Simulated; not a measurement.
Relaxed sheet of WS2 (a trial structure of the 1H type), cell area A = 8.645 Å²:

```
W S
1.0
     3.15948    0.00000    0.00000
    -1.57974    2.73619    0.00000
     0.00000    0.00000   32.00000
W S
1 2
Direct
  0.00000 0.00000 0.50000
  0.33333 0.66667 0.54925
  0.33333 0.66667 0.45075
```

Computed with DFT PBE+D3(BJ), scalar-relativistic, plane waves, PAW. Plane waves to 420 eV, a k mesh through Γ of 12×12×1 on the computed 3-atom cell and Gaussian smearing (0.02 eV); no spin polarisation. No periodic images along c.

Under biaxial strain, atoms relaxed, stress positive in compression; ΔE is the free energy at this smearing, of which the stress is the derivative:

```csv
strain (%),σxx (N/m),σyy (N/m),ΔE (meV/cell),thickness (Å)
-2,3.960,3.960,40.94,3.198
+2,-3.367,-3.367,37.93,3.108
```

(1) Which in-plane elastic constants follow from the stresses?

(2) Do the energies agree?

(3) The unstrained thickness between the outer atoms is 3.152 Å. How does it respond?

(4) The gap on the k mesh is 1.874 eV at −2 %, 1.919 eV unstrained and 1.526 eV at +2 %. What is its slope?

Answers

(1) With εxx = εyy = ε the tension along x is (C11 + C12)ε. The central difference gives C11 + C12 = (3.960 − (-3.367))/0.04 = 183.2 N/m and C22 + C12 = 183.2 N/m. The layer modulus for a change of area, (C11 + C22 + 2C12)/4, is 91.6 N/m.

(2) The second difference [ΔE(−ε) + ΔE(+ε)]/(A·ε²) = (40.94 + 37.93) meV/(8.645 Å² × 0.0004) × 16.02 N/m per eV/Å² = 365.4 N/m should equal C11 + C22 + 2C12 = 366.3 N/m; they differ by 0.3 %, so the two routes agree. The stress in compression and in tension differ in size because of the third-order constants.

(3) d ln t/dε = (3.108 − 3.198)/(3.152 × 0.04) = -0.71: the sheet thins as it is stretched, as its bonds turn towards the plane.

(4) On the stretched side -196 meV a percent, on the compressed side 22 meV a percent. The slopes differ in sign or size, which suggests that different band extrema set the gap on the two sides.

The sheet resists stretching through its covalent W–S bonds. Bond rotation takes up only part of the strain: rigid bonds would make the sheet thin considerably more than it does, so the bonds must also lengthen under tension and shorten under compression.

The gap is lower at both strained points than in the unstrained sheet, so a single linear deformation potential cannot describe it. Tension weakens the overlap between W d and S p orbitals and lowers the conduction edge at K, which closes the gap quickly; the valence maximum may also move to Γ. Under compression the K valley rises, and the conduction minimum probably passes to the valley between Γ and K, which would make the gap indirect. Spin-orbit coupling would raise the upper valence branch at K, narrowing the direct gap there and favouring K over Γ as the valence maximum. Equal biaxial strain fixes only the sum of C11 and C12, so neither Young's modulus nor the in-plane Poisson ratio follows.

Wall times with 3 atoms in the input, where recorded: PBE+D3(BJ) cell relaxation, 16 s; PBE+D3(BJ) relaxation (5 runs), 19 to 28 s each. They ran on one thread of Intel Xeon 6975P-C (Granite Rapids). Launch command: `dft run input.yaml --threads 1 --pin off --max-ram 2560MiB --backend cpu --events-out ev --progress --plain --runs-dir out`. This isn't a like-for-like benchmark. The hosts were shared with other jobs. The program was a development build.
